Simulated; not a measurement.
Computed with an electronic-structure code, DFT PBE, scalar-relativistic, plane waves, PAW. All cells share a 420 eV cutoff and Γ-centred k meshes spaced at most about 0.3 Å⁻¹ (about 0.25 or finer for metals, 2π included). No spin polarisation.

Each guess is relaxed in cell and atoms at zero pressure, on a coarse mesh first where it starts far from rest and then on a converged one. The steps can't lower the symmetry of the start, but it can rise. Energies are static (0 K, no zero-point motion).

Two unrelaxed guesses for In₂GaAs₃:

A.

Space group P3m1 (No. 156). a = 4.052 Å, b = 4.052 Å, c = 9.926 Å, α = 90.00°, β = 90.00°, γ = 120.00°
```
atom  site  symmetry       x       y       z
  In    1b       3m. 0.3333  0.6667  0.0000
  In    1c       3m. 0.6667  0.3333  0.6667
  Ga    1a       3m. 0.0000  0.0000  0.3333
  As    1b       3m. 0.3333  0.6667  0.7500
  As    1c       3m. 0.6667  0.3333  0.4167
  As    1a       3m. 0.0000  0.0000  0.0833
```

B.

Space group P-6m2 (No. 187). a = 5.334 Å, b = 5.334 Å, c = 6.686 Å, α = 90.00°, β = 90.00°, γ = 120.00°
```tsv
atom	site	symmetry	x	y	z
In	2g	3m.	0.0000	0.0000	0.3297
Ga	1a	-6m2	0.0000	0.0000	0.0000
As	2i	3m.	0.6667	0.3333	0.6748
As	1d	-6m2	0.3333	0.6667	0.5000
```

Question: Do they relax into the same structure? If not, which is lower?

Answer: No. A ends lower, by 0.60 eV/atom. A: P3m1 at 23.5 Å³/atom → P3m1 at 27.6 Å³/atom; B: P-6m2 at 27.5 Å³/atom → P-6m2 at 30.2 Å³/atom. Counting As atoms around Ga and In (those within 1.25 times the shortest such distance or 1.15 times the sum of covalent radii; a plus sign parts nearer from farther groups; the shortest distance is added where it is long for a bond), the end of A has In 4, Ga 4 and the end of B has In 3+3, Ga 6+6 from 4.2 Å. The end of B holds As–As pairs (shortest 2.50 Å); in the end of A the shortest As–As distance is 4.08 Å. End of A. Conventional cell: a = 4.273 Å, c = 10.492 Å. In on its first site has 4 As at 2.64–2.67 Å; Ga is surrounded by 4 As at 2.49–2.58 Å; around As on its first site lie 4 In at 2.64–2.67 Å; 3 more sites not described. End of B. Conventional cell: a = 4.887 Å, c = 8.764 Å. In is surrounded by 1 Ga at 2.74 Å, 3 As at 2.85 Å, 3 As at 3.26 Å and 1 In at 3.28 Å; Ga has 2 In at 2.74 Å; As on a site of symmetry 3m is surrounded by 1 As at 2.50 Å, 3 In at 2.85 Å and 3 As at 3.09 Å; 1 more site not described.

Ends held by symmetry can be saddle points. Neither end is the lowest form computed: that has In and Ga ordered on zinc blende sites, space group Imm2 (No. 44) and lies 14 meV/atom below the better end. Some types were kept out of the candidates beforehand, so the set may lack a known form.
